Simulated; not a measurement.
All numbers below come from DFT PBE, scalar-relativistic, plane waves, PAW. All cells share a 420 eV cutoff and Γ-centred k meshes spaced at most about 0.3 Å⁻¹ (about 0.25 or finer for metals, 2π included). No spin polarisation.

All energies are static (0 K, no zero-point motion).

Two forms of Zr₃AlN₄ were relaxed alike.

A.

```
Zr Al N
1.0
     1.57948    0.91191   10.47460
    -1.57948    0.91191   10.47460
     0.00000   -1.82382   10.47460
Zr Al N
3 1 4
Direct
  0.50000 0.50000 0.50000
  0.25187 0.25187 0.25187
  0.74813 0.74813 0.74813
  0.00000 0.00000 0.00000
  0.87685 0.87685 0.87685
  0.12315 0.12315 0.12315
  0.63121 0.63121 0.63121
  0.36879 0.36879 0.36879
```

B.

```
Zr Al N
1.0
     3.19931    0.00000    0.00000
     0.00000    3.19931    0.00000
     0.00000    0.00000    8.94724
Zr Al N
3 1 4
Direct
  0.50000 0.50000 0.75160
  0.50000 0.50000 0.24840
  0.00000 0.00000 0.50000
  0.00000 0.00000 0.00000
  0.00000 0.00000 0.77421
  0.00000 0.00000 0.22579
  0.50000 0.50000 0.00000
  0.50000 0.50000 0.50000
```

Question: Which arrangement of the elements on these sites is preferred, and by what margin?

Answer: A is lower, by 14 meV/atom. The two share one framework of sites and differ in which element sits where. A has Zr and Al ordered on rock salt sites, space group R-3m (No. 166), 11.3 Å³/atom and no gap on its mesh; B has Zr and Al ordered on rock salt sites, space group P4/mmm (No. 123), 11.4 Å³/atom and no gap. Counting N atoms around Al and Zr (those within 1.25 times the shortest such distance or 1.15 times the sum of covalent radii, 1.27 where that leaves under three; a plus sign parts nearer from farther groups), A has Zr 6, Al 6 and B has Zr 6, Al 2+4. In A, Zr on a site of symmetry -3m is surrounded by 6 N at 2.28 Å and 12 Zr at 3.16–3.24 Å; Al is surrounded by 6 N at 2.14 Å, 6 Zr at 3.14 Å and 6 Al at 3.16 Å; N on its first site is surrounded by 6 Zr at 2.25–2.28 Å; 2 more sites not described. In B, around Zr on a site of symmetry 4mm lie 6 N at 2.22–2.27 Å, 4 Al at 3.17 Å and 8 Zr at 3.19–3.20 Å; Al is surrounded by 2 N at 2.02 Å, 4 N at 2.26 Å and 8 Zr at 3.17 Å; N on a site of symmetry 4mm is surrounded by 1 Al at 2.02 Å, 4 Zr at 2.27 Å and 1 Zr at 2.45 Å; 3 more sites not described. Both come from invented guesses.

The k mesh leaves some 4 meV/atom of noise in the energy of each metallic cell. Cells relaxed within their symmetry can be saddle points.
